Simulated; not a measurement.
Free-standing sheet of InS (a trial structure of the M2X2 type), cell area 12.996 Å²:

```
In S
1.0
     3.87382    0.00000    0.00000
    -1.93691    3.35482    0.00000
     0.00000    0.00000   34.00000
In S
2 2
Direct
  0.00000 0.00000 0.54115
  0.00000 0.00000 0.45885
  0.33333 0.66667 0.57629
  0.33333 0.66667 0.42371
```

Theory: DFT PBE+D3(BJ), scalar-relativistic, plane waves, PAW. Settings: cutoff 420 eV, Γ-centred mesh 9×9×1 on the computed 4-atom cell, Gaussian smearing of 0.02 eV; no spin polarisation. No periodic images along c.

In an external field along +c, atoms held, its energy changes by -9.771 meV a cell at +0.2 V/Å and by -9.771 meV at −0.2 V/Å.

(1) What dipole and polarisability along c does the sheet have?

(2) What thickness does that polarisability stand for?

(3) Predict the energy change at +0.35 V/Å.

## Answers

(1) ΔE = −pF − αF²/2. The odd part gives p = −[ΔE(+F) − ΔE(−F)]/(2F) = 0.0000 e·Å a cell (none within the accuracy). The even part gives α = −[ΔE(+F) + ΔE(−F)]/F² = 0.4885 e·Å²/V.

(2) α/(ε0·A) = 0.4885 × 180.95/12.996 = 6.80 Å. For a slab of thickness t and dielectric constant ε this equals t(1 − 1/ε), so it is the thickness over which the sheet would screen the field wholly.

(3) −p·0.35 − α·0.35²/2 = -29.92 meV; the calculation gives -29.93 meV, so the response is still linear.

Wall-clock times with 4 atoms in the input: PBE+D3(BJ) single point (3 runs), 31 to 33 s each; PBE+D3(BJ) cell relaxation, 48 s. They ran on one thread (processor not recorded). Each time covers all that its run computed. The program was a development build.
